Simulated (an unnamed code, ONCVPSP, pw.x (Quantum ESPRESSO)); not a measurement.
# pw.x on fcc Mo: one setting changed

Potential: optimised norm-conserving Vanderbilt (ONCV), ONCVPSP 4.0.1.1 (patched build), LDA (Perdew-Wang 92); core [Ar] 3d10, reference 4s2 4p6 4d5 5s1; waves: 4s+5s: rc 1.75 bohr, ncon 4, nbas 8, qcut 8.1 1/bohr, 2 projectors; 4p: rc 2.05 bohr, ncon 3, nbas 7, qcut 7.1 1/bohr, 2 projectors, debl 2.1 Ha; 4d: rc 2.65 bohr, ncon 4, nbas 8, qcut 6.5 1/bohr, 2 projectors, debl 2.9 Ha; local part: polynomial inside 1.35 bohr (lpopt 5, dvloc0 6 Ha); core correction: none.

The reference run (k-mesh 14³, cutoffs 60/240 Ry, Fermi–Dirac 0.01 Ry, mixing_beta 0.4, conv_thr 1e-9, no spin) gives 1.88 GPa at 15.256 Å³/atom, where all-electron LAPW gives 0.23 GPa. This run, with its own iteration cap, changes k-mesh points per axis to 1, a wrong or extreme entry chosen on purpose.

```
&control
  calculation='scf', prefix='x', pseudo_dir='./', outdir='./tmp', tstress=.true., disk_io='none'
/
&system
  ibrav=0, nat=1, ntyp=1, ecutwfc=60, ecutrho=240, nbnd=15,
  occupations='smearing', smearing='fd', degauss=0.01
/
&electrons
  conv_thr=1e-09, mixing_beta=0.4, electron_maxstep=70
/
ATOMIC_SPECIES
Mo 1.0 Mo.UPF
CELL_PARAMETERS angstrom
  0.00000000 1.96850669 1.96850669
  1.96850669 0.00000000 1.96850669
  1.96850669 1.96850669 0.00000000
ATOMIC_POSITIONS crystal
Mo 0.0000 0.0000 0.0000
K_POINTS automatic
1 1 1 0 0 0
```

```bash
pw.x < Mo.scf.in > Mo.scf.out
```

Q: How does the run end?

A: It converges in 8 iterations; the free energy moves by +696.2 meV/atom and the pressure by +148.00 GPa. The result is not a property of the crystal.

```
Message from routine setup:
     using ibrav=0 with symmetry is DISCOURAGED, use correct ibrav instead
     lattice parameter (alat)  =       5.2608  a.u.
     unit-cell volume          =     102.9526 (a.u.)^3
     number of electrons       =        14.00
     number of Kohn-Sham states=           15
     kinetic-energy cutoff     =      60.0000  Ry
     charge density cutoff     =     240.0000  Ry
     scf convergence threshold =      1.0E-09
     Exchange-correlation= SLA  PW   NOGX NOGC
     number of k points=     1  Fermi-Dirac smearing, width (Ry)=  0.0100
     iteration #  1     ecut=    60.00 Ry     beta= 0.40
     total energy              =    -136.61799120 Ry
     estimated scf accuracy    <       0.07263040 Ry
     iteration #  2     ecut=    60.00 Ry     beta= 0.40
     total energy              =    -136.61267781 Ry
     estimated scf accuracy    <       0.02397946 Ry
     iteration #  3     ecut=    60.00 Ry     beta= 0.40
     total energy              =    -136.61327737 Ry
     estimated scf accuracy    <       0.00029421 Ry
     [... 2 iterations left out ...]
     iteration #  6     ecut=    60.00 Ry     beta= 0.40
     total energy              =    -136.61334982 Ry
     estimated scf accuracy    <       0.00000010 Ry
     iteration #  7     ecut=    60.00 Ry     beta= 0.40
     total energy              =    -136.61334984 Ry
     estimated scf accuracy    <          3.5E-09 Ry
     iteration #  8     ecut=    60.00 Ry     beta= 0.40
     the Fermi energy is    21.1129 ev
!    total energy              =    -136.61334985 Ry
     estimated scf accuracy    <          6.6E-10 Ry
     smearing contrib. (-TS)   =      -0.03819085 Ry
     The total energy is F=E-TS. E is the sum of the following terms:
     one-electron contribution =     -18.38767255 Ry
     hartree contribution      =      18.29498504 Ry
     xc contribution           =     -15.69647432 Ry
     ewald contribution        =    -120.78599716 Ry
     convergence has been achieved in   8 iterations
          total   stress  (Ry/bohr**3)                   (kbar)     P=     1498.79
     Message from routine punch:
     Nothing written, as per user request (disk_io='none')
```

The run took about 0.5 s on one core of a shared host (Neoverse-N1, 64 threads, 124 GiB, load 54).

Quantum ESPRESSO was version 7.5.
